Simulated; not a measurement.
NaTlS₂, ordered on the wurtzite lattice (P3m1) with 4 atoms a cell, relaxed with r2SCAN, was run under altered settings. All numbers are computed, without spin polarisation but where a row says otherwise.

```
Na Tl S
1.0
     4.23112    0.00000    0.00000
    -2.11556    3.66426    0.00000
     0.00000    0.00000    7.33620
Na Tl S
1 1 2
Direct
  0.33333 0.66667 0.98851
  0.66667 0.33333 0.52961
  0.33333 0.66667 0.37632
  0.66667 0.33333 0.85556
```

The base run's other keys:
```yaml
kpoints:
  mp_grid: { grid: [6, 6, 2] }
hamiltonian:
  xc: hse06
scf:
  occupations: { method: fermi_dirac, width: 0.02 }
  n_extra_bands: 5
```

It takes 25 iterations with 2251 plane waves at 420 eV and 14 k points, and leaves a mean stress of -0.29 GPa. The gap over this mesh is 0.538 eV.

Outcomes, with energy and stress as changes against the base:
```
                                    setting            outcome  ΔF (meV/atom)  Δ mean stress (GPa)  gap on the mesh (eV)  iterations
     PBE hybrid, exx coeff 0.05, unscreened  converged, warned              –                 +1.3                  none          37
PBE hybrid, exx coeff 1.0, omega 0.2078 1/Å          converged              –                 -4.0                 3.714          37
   scf.occupations: methfessel_paxton 0.001          converged            0.0                  0.0                 0.538          34
```
A dash marks a value that wasn't obtained or can't be compared. Stress is positive in compression. The base's mesh is coarse for a hybrid, so its own values aren't converged.

- PBE hybrid, exx coeff 0.05, unscreened. That is 5 % exact exchange, at all ranges, against HSE06's 25 % screened at 0.208 1/Å. The mean stress moves by +1.3 GPa and the gap on the mesh by -0.538 eV (no gap is left). Totals of different functionals aren't comparable. Warned: filled band counts differ across k points.
- PBE hybrid, exx coeff 1.0, omega 0.2078 1/Å. That is 100 % exact exchange, screened with ω = 0.2078 1/Å, against HSE06's 25 % screened at 0.208 1/Å. The mean stress moves by -4.0 GPa and the gap on the mesh by +3.176 eV (to 3.714). Totals of different functionals aren't comparable.

Within 1 meV an atom, 0.1 GPa and 0.005 eV of the base stay: scf.occupations: methfessel_paxton 0.001.

Spin-orbit coupling is left out; in compounds of Pb, Bi, Tl or Hg it can lower a gap by up to about 1 eV, split its edges or invert the bands.

The program warns that its thresholds are loose for a hybrid's stress.

The meshes of the hybrids are coarse, so their gaps aren't converged to the digits shown.

Cost: 4 timed runs behind this (inputs of 4 atoms) took 35 to 85 s of wall time each, on 4 threads (processor not recorded). Of these: HSE06 single point, 35 s. Launch command: `dft run input.yaml --threads 4 --pin off --max-ram 3686MiB --backend cpu --events-out ev --progress --plain --runs-dir out`. The program was a development build.
